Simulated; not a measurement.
Competing defect configurations in rocksalt PbSe, charge +1

Calculated with an electronic-structure code (density functional theory, PAW, plane waves); no spin–orbit coupling unless a column names it. Supercell Se32Pb32H, charge +1, a = 12.200 Å, b = 12.200 Å, c = 12.200 Å, α = 90.00°, β = 90.00°, γ = 90.00°, the single k point (¼, ¼, ¼) without its symmetry partners. All starts hold the same atoms, so total energies compare directly. Each was relaxed with PBEsol in a fixed cell; other functionals are single points on PBEsol atoms.

Starts (places in fractions of the cell):
- start 1: H started in the widest void at (0.375, 0.375, 0.375)
- start 2: H started at a second open point at (0.375, 0.375, 0.500)
- start 3: H started on a Se site and Se started in the widest void, 2.64 Å apart on the ideal sites at (0.250, 0.500, 0.500; 0.125, 0.375, 0.375)
- start 4: an added H started as a split pair with a Se atom at (0.250, 0.500, 0.500)
- start 5: H started on a Pb site and Pb started in the widest void, 2.64 Å apart on the ideal sites at (0.500, 0.500, 0.500; 0.375, 0.375, 0.375)
- start 6: an added H started as a split pair with a Pb atom at (0.500, 0.500, 0.500)
- start 7: H started midway between two neighbours at (0.375, 0.500, 0.500)

Task: Which start is likely to end lowest, and by about how much?

Result: PBEsol: start 1, start 5, start 6, start 7 (one structure), by 0.06 eV over the next; r²SCAN: start 1, start 5, start 6, start 7 (one structure), by 0.04 eV over the next; HSE06: start 1, start 5, start 6, start 7 (one structure), by 0.03 eV over the next.

| start | PBEsol energy above the lowest (eV) | r²SCAN energy above the lowest (eV) | HSE06 energy above the lowest (eV) | moment (μB; PBEsol, HSE06) | nearest atoms at the end (Å) |
| --- | --- | --- | --- | --- | --- |
| start 1 | 0.00 | 0.00 | 0.00 | 0 (no spin) | Se 1.54, Se 2.48, Pb 2.55, Pb 2.56 |
| start 2 | 0.06 | 0.12 | 0.17 | 0 (no spin) | Se 1.80, Se 1.83, Pb 2.57, Pb 2.57 |
| start 3 | 0.06 | 0.04 | 0.03 | 0 (no spin) | Se 1.52, Pb 2.54, Pb 2.54, Se 2.61 |
| start 4 | 0.06 | 0.04 | 0.03 | 0 (no spin) | Se 1.52, Pb 2.54, Pb 2.55, Se 2.65 |
| start 5 | 0.00 | 0.00 | 0.00 | 0 (no spin) | Se 1.54, Se 2.48, Pb 2.55, Pb 2.55 |
| start 6 | 0.00 | 0.00 | 0.00 | 0 (no spin) | Se 1.54, Se 2.49, Pb 2.55, Pb 2.55 |
| start 7 | 0.00 | 0.00 | 0.00 | 0 (no spin) | Se 1.54, Se 2.48, Pb 2.55, Pb 2.55 |

The functionals agree on the lowest. The two lowest structures lie within 0.03 eV by HSE06, inside the errors of such a cell. In start 1, start 3, start 5, start 6 an atom moved over 1.2 Å, so the end is another structure than the start's name says. PBEsol nearly closes this host's gap, so charges may not sit on the defect.

Nearest atoms count from the first placed atom, else from the first vacant site. Each end is a point of small forces, not tested as a minimum, and a lower structure may exist that no start reached.

Timing: 21 timed runs behind this (inputs of 65 atoms) took 5.8 to 57 s of wall time each (median 14 s), on one NVIDIA GB200 GPU, with 8 threads of Arm Neoverse V2. Of these: r2SCAN single point (7 runs), 5.8 to 6.3 s each; PBEsol relaxation (4 runs), 7.8 to 28 s each; HSE06 single point (7 runs), 55 to 57 s each. Launch command: `dft run in.yaml --threads 8 --pin off --max-ram 118750MiB --runs-dir r --events-out ev --progress --plain --backend cuda --devices 0, --max-vram 170GiB`. The times give a sense of scale, and aren't a controlled comparison. The machines were shared, so the times are rough. The program was a development build.
